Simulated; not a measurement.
Co₃W under strain — quadrupolar parameters

The cell is a structure deposited in the COD, relaxed with PBE at fixed cell and then changed (z stretched by 1 %, ions relaxed).

```
Co W
1.0
     5.12000    0.00000    0.00000
    -2.56000    4.43405    0.00000
     0.00000    0.00000    4.16120
Co W
6 2
Direct
  0.83773 0.67546 0.25000
  0.16227 0.83773 0.75000
  0.32454 0.16227 0.25000
  0.16227 0.32454 0.75000
  0.83773 0.16227 0.25000
  0.67546 0.83773 0.75000
  0.33333 0.66667 0.25000
  0.66667 0.33333 0.75000
```

Sites (sets of like atoms) are named by element and the number of their first atom in this list.

All values are calculated (DFT, PBE, plane waves and PAW, scalar-relativistic, collinear spin, 420 eV cutoff, Γ-centred 11×11×11 k-points, Fermi–Dirac smearing 0.05 eV), not measured. Start moments as typed (μB): 2 on each Co, none on the rest.

V_zz is the principal component of the electric field gradient with the largest magnitude, η = (V_xx − V_yy)/V_zz and C_Q = eQV_zz/h. Directions are in the Cartesian axes of the cell vectors above, for the atom listed; none is given where the gradient is under 0.02 or η is above 0.95.

| site | first atom | first shell | V_zz (10²¹ V/m²) | η | direction of V_zz (x, y, z) |
| --- | --- | --- | --- | --- | --- |
| Co | 1 | 8 Co at 2.49–2.63 Å, 4 W at 2.56–2.57 Å | -1.19 | 0.26 | 0.00 0.00 1.00 |
| W | 7 | 12 Co at 2.56–2.57 Å | -3.13 | 0.00 | 0.00 0.00 1.00 |

An axis of threefold or higher order runs through W, so V_zz lies along it and η is zero.

With no gap above 0.1 eV, as in a metal, the gradients can converge slowly in k. Without spin–orbit coupling the gradients at and beside W can be off by some per cent, at some sites by more. With these PAW files V_zz is typically within 2 to 3 % of all-electron values, but misses above 10 % occur on Co. At this changed cell the PBE pressure is -5 GPa. The run lost most of its start moments on Co; a state with other moments may lie lower. The magnetic order is the one that the run reached from its start moments, not necessarily the measured one (the real compound may not order at all).

Run time: the run behind this (8 atoms in its input) took 2.6 min of wall time on one thread of Intel Xeon 6975P-C (Granite Rapids), with a peak memory of 1.5 GiB. Command: `dft run input.yaml --threads 1 --pin off --max-ram 3072MiB --backend cpu --events-out ev --progress --plain --runs-dir out`. The host was shared, so the time is rough. The program was a development build.
